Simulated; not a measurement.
The elements of this relaxed trial crystal are hidden behind letters.

```
lattice vectors (Å)
   3.4276    0.0000    0.0000
  -1.7138    2.9684    0.0000
   0.0000    0.0000   18.3631
fractional positions
X 0.6667 0.3333 0.1637
X 0.3333 0.6667 0.3296
X 0.0000 0.0000 0.5000
X 0.6667 0.3333 0.6704
X 0.3333 0.6667 0.8363
Z 0.0000 0.0000 0.0000
Q 0.6667 0.3333 0.9487
Q 0.3333 0.6667 0.0513
```

The calculation used an electronic-structure code, DFT PBE, scalar-relativistic, plane waves, PAW. Settings of the last relaxation (8-atom cell): 420 eV, 12×12×2 k points, Gaussian smearing of 0.10 eV, no spin polarisation.

- Space group: P-3m1 (No. 164)
- Conventional cell: a = 3.428 Å, c = 18.363 Å
- Volume per atom: 23.35 Å³
- Density: 2.12 g/cm³
- Formation energy: −1.14 eV/atom
- Gap on the 12×12×2 mesh of the 8-atom cell: 0 eV (a metal)

Energies are uncorrected and count from the elements' standard states at the same level.

Task: X is an s-block element of period 3, Z is a d-block element of period 5 and Q is a p-block element of period 2. Which elements are they?

Result: X = Na, Z = Zr, Q = O, so the formula is Na5ZrO2. Density times volume gives a mean mass of 2.12 × 23.35/1.6605 = 29.8 u per atom, and this set has 29.8 u. Na on a site of symmetry 3m is surrounded by 3 O at 2.86 Å, 9 Na at 3.43–3.63 Å and 3 Zr at 3.60 Å; Zr is surrounded by 6 O at 2.19 Å, 6 Zr at 3.43 Å and 6 Na at 3.60 Å; O is surrounded by 3 Zr at 2.19 Å, 3 O at 2.73 Å and 3 Na at 2.86 Å; 2 more sites not described. Other sets within the hints have nearly the same mass, so mass alone doesn't settle it; this one was computed.

An odd number of electrons in the primitive cell allows no gap without spin; a larger cell or a magnetic state could open one. The cell is a metal run without spin, though a test with spin on the coarse mesh kept 0.7 μB a cell, so a magnetic state probably lies lower. A later test with randomly moved atoms led to a structure 21 meV/atom lower, so this end is a saddle point or a shallow minimum. Another cell of the same search, in P-1, lies 21 meV/atom lower, so this cell isn't the stable form at this level.

Wall-clock times with 8 atoms in the input, where recorded: PBE single point, 8.9 s; PBE cell relaxation (3 runs), 40 s to 5.7 min each. They ran on one thread of Intel Xeon Platinum 8375C (Ice Lake). Launch command: `dft run input.yaml --threads 1 --pin off --max-ram 2560MiB --backend cpu --events-out ev --progress --plain --runs-dir out`. The times give a sense of scale, and aren't a controlled comparison. The hosts were shared, and the program was a development build.
